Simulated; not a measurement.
**Two states of YCrO₃**

```yaml
crystal:
  lattice:
    - [4.02506, 0.00000, 0.00000]
    - [0.00000, 4.02506, 0.00000]
    - [0.00000, 0.00000, 4.02506]
  atoms:
    - { symbol: Cr, position: [0.00000, 0.00000, 0.00000] }
    - { symbol: O, position: [0.50000, 0.00000, 0.00000] }
    - { symbol: O, position: [0.00000, 0.50000, 0.00000] }
    - { symbol: O, position: [0.00000, 0.00000, 0.50000] }
    - { symbol: Y, position: [0.50000, 0.50000, 0.50000] }
```

The numbers come from plane-wave PAW DFT: PBE, 420 eV, 6×6×6 Γ-centred k points, fermi-dirac occupations (width 0.0396 eV). Nothing was relaxed.

State A: Cr1 up (collinear spin). State B: no moments (no spin polarisation).

**Question.** Which state is lower, and how do they differ?

**Answer.** State A is lower by 245.1 meV an atom at zero smearing; in free energy at this smearing B lies +240.7 meV an atom from A.

```
state  free energy (meV/atom)  largest moment in a small sphere (μB)  net moment (μB/cell)  gap on mesh (eV)  pressure (GPa)  largest force (eV/Å)
    A                     0.0                                   2.35                  3.00              0.41           -21.6                  0.00
    B                   240.7                                   0.00                  0.00             metal           -26.5                  0.00
```

Origin: a known structure type with other elements, at an estimated volume, so it need not be a known compound. Caveats: atoms or cell far from equilibrium; odd electron count without spin polarisation, so a magnetic state may lie lower.

Of two timed runs behind this (inputs of 5 atoms), the shorter took 22 s of wall time and the longer 27 s, on one thread (processor not recorded). The program was a development build.
